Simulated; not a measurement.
Level of theory: DFT PBE, scalar-relativistic, plane waves, PAW. All cells share a 420 eV cutoff and Γ-centred k meshes spaced at most about 0.3 Å⁻¹ (about 0.25 or finer for metals, 2π included). No spin polarisation.

These are static total energies at zero pressure.

**Question.** Which of these relaxed structures of Te₄O is the lowest in energy?
A.

```
Te O
1.0
    -3.20627    3.20627    3.20627
     3.20627   -3.20627    3.20627
     3.20627    3.20627   -3.20627
Te O
4 1
Direct
  0.42922 0.42922 0.42922
  0.57078 0.00000 0.00000
  0.00000 0.00000 0.57078
  0.00000 0.57078 0.00000
  0.00000 0.00000 0.00000
```

B.

```
Te O
1.0
    -3.17539    3.17539    3.17539
     3.17539   -3.17539    3.17539
     3.17539    3.17539   -3.17539
Te O
4 1
Direct
  0.00000 0.00000 0.50000
  0.50000 0.00000 0.00000
  0.00000 0.50000 0.00000
  0.50000 0.50000 0.50000
  0.00000 0.00000 0.00000
```

C.

```
Te O
1.0
     3.14923   -3.17842    0.00000
     3.14923    3.17842    0.00000
     0.00000    0.00000    6.77027
Te O
4 1
Direct
  0.74292 0.25708 0.72827
  0.25708 0.74292 0.72827
  0.74292 0.25708 0.27173
  0.25708 0.74292 0.27173
  0.50000 0.50000 0.00000
```

D.

```
Te O
1.0
     3.19634    0.00000    0.00000
     0.00000    3.19634    0.00000
     0.00000    0.00000   13.96370
Te O
4 1
Direct
  0.00000 0.00000 0.14445
  0.00000 0.00000 0.85555
  0.00000 0.00000 0.63338
  0.00000 0.00000 0.36662
  0.00000 0.00000 0.00000
```

E.

```
Te O
1.0
     0.00000    4.85002    4.85002
     4.85002    0.00000    4.85002
     4.85002    4.85002    0.00000
Te O
4 1
Direct
  0.86172 0.41485 0.86172
  0.86172 0.86172 0.41485
  0.86172 0.86172 0.86172
  0.41485 0.86172 0.86172
  0.00000 0.00000 0.00000
```

**Answer.** D. The next of these, C, lies 159 meV/atom higher. Forms: D P4/mmm; C Cmmm; A I-43m; B Im-3m; E F-43m. Counting Te atoms around O (those within 1.25 times the shortest such distance or 1.15 times the sum of covalent radii; the shortest distance is added where it is long for a bond): D has O 2; C has O 4; A has O 4; B has O 8 from 2.7 Å; E has O 4. All come from invented guesses.

No dispersion correction is applied, so the spacing and binding between layers, chains or molecules are poorly described (P4/mmm), and this can change margins and order among such cells. Spin–orbit coupling, which can matter for Te, is left out. Cells relaxed within their symmetry can be saddle points. Some types were kept out of the candidates beforehand, so the set may lack a known form.
